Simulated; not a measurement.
## Stability checks on a candidate for YbAg

The cell was found from a structure generator's guess, not taken from experiment.

Level of theory: DFT PBE, scalar-relativistic, plane waves, PAW. Plane waves to 420 eV, a 16×16×16 mesh through Γ for the 2-atom cell and 0.10 eV Gaussian smearing; no spin polarisation.

```cif
data_structure
_symmetry_space_group_name_H-M 'P 1'
_symmetry_Int_Tables_number 1
_cell_length_a 4.3238
_cell_length_b 4.3238
_cell_length_c 4.3238
_cell_angle_alpha 60.000
_cell_angle_beta 60.000
_cell_angle_gamma 60.000
_cell_volume 57.16
loop_
_atom_site_label
_atom_site_type_symbol
_atom_site_fract_x
_atom_site_fract_y
_atom_site_fract_z
_atom_site_occupancy
Yb1 Yb 0.50000 0.50000 0.50000 1
Ag1 Ag 0.00000 0.00000 0.00000 1
```

Energies over the elements count from the elements' standard structures at the same level, with no fitted energy shifts.

Problem. These tests were run: energy against the elements; phonons at Γ; elastic tensor. What do they show?

Solution.

| test | result |
| --- | --- |
| energy against the elements | −0.13 eV/atom |
| phonons at Γ | lowest optical mode 106 cm⁻¹ |
| elastic tensor | least eigenvalue 2 GPa |

It fails none of these tests outright. Whether a mixture of other phases lies lower isn't tested here. Phonons away from Γ weren't computed. Undecided within the accuracy: elastic tensor.

The 4f shell of Yb is treated without a Hubbard U. Trial moments died out on the coarse mesh, so the last step has no spin; another magnetic start might hold. The run for the phonons used a 16×16×16 k mesh and Fermi–Dirac smearing of 0.15 eV. The run for the elastic tensor used a 16×16×16 k mesh and Fermi–Dirac smearing of 0.15 eV.

Wall times, where recorded: PBE single point (2 runs, 2 atoms), 1.2 to 5.7 s each; PBE cell relaxation (2 runs, 2 atoms), 5.3 to 32 s each; PBE phonon run, 2.2 min; PBE elastic-constant run (2 atoms), 4.4 min. They ran on one thread of Arm Neoverse V2. Launch command: `dft run input.yaml --threads 1 --pin off --max-ram 2048MiB --backend cpu --events-out ev --progress --plain --runs-dir out`. The times give a sense of scale, and aren't a controlled comparison. The hosts were shared with other jobs. The program was a development build.
